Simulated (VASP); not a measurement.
# Be$_{2}$C in VASP 6.6.1, single-point calculation

INCAR

```
LASPH = .TRUE.
NSW = 0
PREC = Accurate
LWAVE = .FALSE.
LREAL = .FALSE.
LCHARG = .FALSE.
SIGMA = 0.5
NBANDS = 11
IBRION = -1
ISIF = 2
METAGGA = R2SCAN
ALGO = Normal
EDIFF = 1E-7
ISMEAR = -4
ENCUT = 520
NELM = 93
```

KPOINTS

```
KPOINTS created by Atomic Simulation Environment
0
Monkhorst-Pack
10 10 10
0 0 0
```

POSCAR

```
C  Be
 1.0000000000000000
     0.0000000000000000    2.1604856385000000    2.1496832103000001
     2.1604856385000000    0.0000000000000000    2.1496832103000001
     2.1604856385000000    2.1604856385000000    0.0000000000000000
 C   Be
   1   2
Cartesian
  0.0000000000000000  0.0000000000000000  0.0000000000000000
  1.0802428192500000  1.0802428192500000  1.0748416051500000
  3.2407284577500004  3.2407284577500004  3.2245248154500001
```

The recommended PBE PAW datasets give the neutral cell 8 valence electrons.

Command

```
mpirun -np 1 vasp_std
```

OSZICAR

```
N       E                     dE             d eps       ncg     rms          rms(c)
DAV:   1     0.193178150650E+01    0.19318E+01   -0.41267E+03  6050   0.692E+02
DAV:   2    -0.208695677052E+02   -0.22801E+02   -0.21600E+02  7993   0.127E+02
DAV:   3    -0.216457996380E+02   -0.77623E+00   -0.77328E+00  7953   0.181E+01
DAV:   4    -0.216495245775E+02   -0.37249E-02   -0.37243E-02  7007   0.144E+00
DAV:   5    -0.216495420917E+02   -0.17514E-04   -0.17514E-04  7735   0.893E-02    0.520E+00
DAV:   6    -0.193905294344E+02    0.22590E+01   -0.26005E+00  6866   0.821E+00    0.254E+00
DAV:   7    -0.194398100465E+02   -0.49281E-01   -0.28205E-01  7580   0.341E+00    0.145E+00
DAV:   8    -0.194691284464E+02   -0.29318E-01   -0.36317E-02  6248   0.158E+00    0.192E-01
DAV:   9    -0.194692078343E+02   -0.79388E-04   -0.31456E-04  7719   0.147E-01    0.654E-02
DAV:  10    -0.194693034248E+02   -0.95590E-04   -0.14573E-04  6374   0.115E-01    0.635E-03
DAV:  11    -0.194692995974E+02    0.38274E-05   -0.38533E-06  7586   0.143E-02    0.224E-03
DAV:  12    -0.194692972512E+02    0.23462E-05   -0.33688E-07  7026   0.551E-03    0.516E-04
DAV:  13    -0.194692972113E+02    0.39920E-07   -0.92070E-09  4106   0.669E-04
   1 F= -.19469297E+02 E0= -.19469297E+02  d E =0.000000E+00
```

From OUTCAR

```
k-points           NKPTS =    275   k-points in BZ     NKDIM =    275   number of bands    NBANDS=     11

   NELECT =       8.0000    total number of electrons

   dimension x,y,z NGX =    24 NGY =   24 NGZ =   24
   dimension x,y,z NGXF=    48 NGYF=   48 NGZF=   48

  energy-cutoff  :      520.00
  volume of cell :       20.07
      direct lattice vectors                 reciprocal lattice vectors
     0.000000000  2.160485638  2.149683210    -0.231429449  0.231429449  0.232592411
     2.160485638  0.000000000  2.149683210     0.231429449 -0.231429449  0.232592411
     2.160485638  2.160485638  0.000000000     0.231429449  0.231429449 -0.232592411

 k-points in reciprocal lattice and weights: KPOINTS created by Atomic Simulation Env
   0.05000000  0.05000000  0.05000000       0.002
   0.15000000  0.05000000  0.05000000       0.004
   0.25000000  0.05000000  0.05000000       0.004
   0.35000000  0.05000000  0.05000000       0.004
   0.45000000  0.05000000  0.05000000       0.004
  -0.45000000  0.05000000  0.05000000       0.004
  -0.35000000  0.05000000  0.05000000       0.004
  -0.25000000  0.05000000  0.05000000       0.004
   ...

 E-fermi :   7.8450

 k-point     1 :       0.0500    0.0500    0.0500
  band No.  band energies     occupation
      1      -8.1560      2.00000
      2       7.4115      2.00000
      3       7.7187      2.00000
      4       7.7489      2.00000
      5      12.5515      0.00000
      6      12.6110      0.00000
      7      12.7487      0.00000
      8      15.4442      0.00000
      9      21.7392      0.00000
     10      21.8566      0.00000
     11      22.3981      0.00000

 k-point     2 :       0.1500    0.0500    0.0500
  band No.  band energies     occupation
      1      -7.9309      2.00000
      2       6.0174      2.00000
      3       6.8670      2.00000
      4       7.6457      2.00000
      5      12.8704      0.00000
      6      13.4719      0.00000
      7      13.6449      0.00000
      8      15.9074      0.00000
      9      19.9256      0.00000
     10      21.4589      0.00000
     11      22.9059      0.00000

 k-point     3 :       0.2500    0.0500    0.0500
  band No.  band energies     occupation
      1      -7.3793      2.00000
      2       3.5758      2.00000
      3       6.2212      2.00000
      4       7.0998      2.00000
      5      13.6066      0.00000
      6      14.1560      0.00000
      7      14.5709      0.00000
      8      16.8483      0.00000
      9      19.0091      0.00000
     10      21.0669      0.00000
     11      24.0628      0.00000

 k-point     4 :       0.3500    0.0500    0.0500
  band No.  band energies     occupation
      1      -6.5446      2.00000
      2       1.2249      2.00000
      3       5.7863      2.00000
      4       6.5068      2.00000
      5      13.7616      0.00000
      6      14.0674      0.00000
      7      15.1295      0.00000
      8      17.8846      0.00000
      9      19.8887      0.00000
     10      21.9315      0.00000
     11      25.3357      0.00000

 k-point     5 :       0.4500    0.0500    0.0500
  band No.  band energies     occupation
      1      -5.5989      2.00000
      2      -0.6318      2.00000
      3       5.6179      2.00000
      4       6.0481      2.00000
      5      13.5576      0.00000
      6      13.6171      0.00000
      7      15.5148      0.00000
      8      18.6059      0.00000
      9      21.9710      0.00000
     10      23.3369      0.00000
     11      26.1965      0.00000

 ...

  Total        0.1315963      0.1315963      0.5081865      0.0000000      0.0000000      0.0000000
  in kB       10.5062338     10.5062338     40.5720062      0.0000000      0.0000000      0.0000000
  external PRESSURE =      20.5281580 kB  Pullay stress =       0.0000000 kB

 POSITION                                       TOTAL-FORCE (eV/Angst)
 -----------------------------------------------------------------------------------
      0.00000      0.00000      0.00000        -0.000000      0.000000     -0.000000
      1.08024      1.08024      1.07484         0.000000      0.000000      0.000000
      3.24073      3.24073      3.22452        -0.000000     -0.000000     -0.000000
 -----------------------------------------------------------------------------------
    total drift:                               -0.000000     -0.000000      0.000000

  FREE ENERGIE OF THE ION-ELECTRON SYSTEM (eV)
  ---------------------------------------------------
  free  energy   TOTEN  =       -19.4692972113 eV

  energy  without entropy=      -19.4692972113  energy(sigma->0) =      -19.46929721
```

It converged. Results: gap between bands v and c on the k mesh 1.75 eV; least direct gap on the k mesh 4.80 eV; pressure 2.1 GPa. Band v is the last that the valence electrons fill when counted band by band, and c is the next.

The shifted mesh misses Γ, so a band edge there is missed.

On sound settings r²SCAN gives a gap of 1.45 eV on its mesh and a pressure of 2.1 GPa for the intended cell.

The run took about 1.7 min on one core of a shared host (Intel Xeon Platinum 8488C) and held 0.19 GiB at most.
